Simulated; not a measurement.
The calculation used an electronic-structure code, DFT PBE, scalar-relativistic, plane waves, PAW. The final run on the 9-atom cell used 420 eV, a Γ-centred 6×6×8 mesh, 0.10 eV smearing and no spin polarisation.

Formation energies are uncorrected and count from the elements' standard states at the same level.

Q: Find a candidate trigonal metal that holds Pt and 2 more elements, with a formation energy near −0.31 eV/atom and about 21 Å³ per atom, in a cell of 9 atoms.

A: Pd₂PtSe₆, space group P-31m (No. 162). Around Pd lie 6 Se at 2.55 Å; Pt has 6 Se at 2.53 Å; Se has 1 Pt at 2.53 Å and 2 Pd at 2.55 Å.

```cif
data_structure
_symmetry_space_group_name_H-M 'P 1'
_symmetry_Int_Tables_number 1
_cell_length_a 6.5775
_cell_length_b 6.5775
_cell_length_c 5.0319
_cell_angle_alpha 90.000
_cell_angle_beta 90.000
_cell_angle_gamma 120.000
_cell_volume 188.53
loop_
_atom_site_label
_atom_site_type_symbol
_atom_site_fract_x
_atom_site_fract_y
_atom_site_fract_z
_atom_site_occupancy
Pd1 Pd 0.66667 0.33333 0.00000 1
Pd2 Pd 0.33333 0.66667 0.00000 1
Pt1 Pt 0.00000 0.00000 0.00000 1
Se1 Se 0.00000 0.33093 0.25652 1
Se2 Se 0.66907 0.66907 0.25652 1
Se3 Se 0.33093 0.00000 0.25652 1
Se4 Se 0.33093 0.33093 0.74348 1
Se5 Se 0.00000 0.66907 0.74348 1
Se6 Se 0.66907 0.00000 0.74348 1
```

| Property | Result |
| --- | --- |
| Volume per atom | 20.9 Å³ |
| Density | 7.8 g/cm³ |
| Formation energy | −0.31 eV/atom |
| Gap on the 6×6×8 mesh of the 9-atom cell | 0 eV (a metal) |

It was reached by relaxing an invented guess, and it needn't be the stable form of this composition. Other answers may fit too; this one was computed.

Weakly bound directions are ill-defined at this level, which has no dispersion term. These runs have no spin–orbit coupling, which can matter for Pt. The reference form of Se is held partly by dispersion forces, which this level lacks. Symmetry constrained the relaxation, so the result can be a saddle point.

Wall-clock times with 9 atoms in the input, where recorded: PBE single point (3 runs), 12 to 56 s each; PBE cell relaxation (2 runs), 88 s to 4 min each. They ran on one thread of Intel Xeon at 2.7 GHz. Launch command: `dft run input.yaml --threads 1 --pin off --max-ram 2560MiB --backend cpu --events-out ev --progress --plain --runs-dir out`. Each time covers all that its run computed. The hosts were shared with other jobs. The program was a development build.
